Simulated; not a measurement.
**PdS2: the band gap up the ladder of functionals**

One table from this session's results is given with a row withheld; the runs are named, their logs left out.

Code: an electronic-structure code. PAW datasets, plane waves. Simulation only: spin-unpolarised, and no claim that this is the phase found in nature.

### The structure to begin with

The cell was relaxed beforehand with r2SCAN.

It is cubic, Fm-3m (No. 225); a = 5.956 Å in the conventional setting, 17.61 Å³ an atom. Around Pd lie 8 S at 2.58 Å; around S lie 4 Pd at 2.58 Å.

Coordinates:

```cif
data_structure
_symmetry_space_group_name_H-M 'Fm-3m'
_symmetry_Int_Tables_number 225
_cell_length_a 5.9560
_cell_length_b 5.9560
_cell_length_c 5.9560
_cell_angle_alpha 90.000
_cell_angle_beta 90.000
_cell_angle_gamma 90.000
_cell_volume 211.28
loop_
_atom_site_label
_atom_site_type_symbol
_atom_site_symmetry_multiplicity
_atom_site_Wyckoff_symbol
_atom_site_fract_x
_atom_site_fract_y
_atom_site_fract_z
_atom_site_occupancy
Pd1 Pd 4 a 0.00000 0.00000 0.00000 1
S1 S 8 c 0.25000 0.75000 0.75000 1
```

The first run:

input.yaml

```yaml
crystal:
  lattice:
    - [0.0, 2.9779924546, 2.9779924546]
    - [2.9779924546, 0.0, 2.9779924546]
    - [2.9779924546, 2.9779924546, 0.0]
  atoms:
    - { symbol: Pd, position: [0.0, 0.0, 0.0] }
    - { symbol: S, position: [0.25, 0.25, 0.25] }
    - { symbol: S, position: [0.75, 0.75, 0.75] }
kpoints:
  mp_grid: { grid: [8, 8, 8] }
  band_path:
    path:
      - [[0.0, 0.0, 0.0], [0.5, 9.624425891525e-35, 0.5], [0.625, 0.25, 0.625]]
      - [[0.375, 0.375, 0.75], [0.0, 0.0, 0.0], [0.5, 0.5, 0.5], [0.5, 0.25, 0.75], [0.5, 9.624425891525e-35, 0.5]]
    npoints: 10
hamiltonian:
  xc: pbe
scf:
  occupations: { method: fermi_dirac, width: 0.02 }
  n_extra_bands: 4
output:
  forces: true
  stress: true
  eigenvalues: true
  write_density: true
  write_potential: true
  elf: true
  volumetric_format: npy
```

Command:

```
> dft run input.yaml --threads 2 --pin off --max-ram 2211MiB --backend cpu --events-out ev --progress --plain --runs-dir out
```

Among the steps run: PBE bands along the symmetry lines; r2SCAN; HSE06; Single point with PBE+SOC; Single point with PBE0; LDA.

One table of the session follows, with a row left open; its other results are not shown here.

| level | gap (eV) |
| --- | --- |
| PBE | -0.48 |
| r2SCAN | -0.48 |
| HSE06 | ? |
| PBE+SOC | -0.54 |
| PBE0 | -1.36 |
| LDA | -0.50 |

**Question.** Estimate the row for HSE06.

The run gave: gap (eV): -0.69. In the column «gap (eV)» it lies between PBE0 (-1.36) and PBE+SOC (-0.54).

Meshes: PBE 8×8×8, r2SCAN 8×8×8, HSE06 6×6×6, PBE+SOC 8×8×8, PBE0 6×6×6, LDA 8×8×8.

Every level leaves the bands touching or overlapping.

Limits of these values: Warnings in the runs' records: stress scf threshold loose, stress exchange threshold loose, filled band counts differ across k points.

Run times: 6 timed runs behind this (inputs of 3 atoms) took 1.2 to 66 s of wall time each (median 5.6 s), on 2 threads (processor not recorded). For example: LDA single point, 1.2 s; PBE band structure, 1.6 s; r2SCAN single point, 3.3 s; PBE0 single point, 33 s; HSE06 single point, 66 s. Each time covers all that its run computed. The program was a development build.
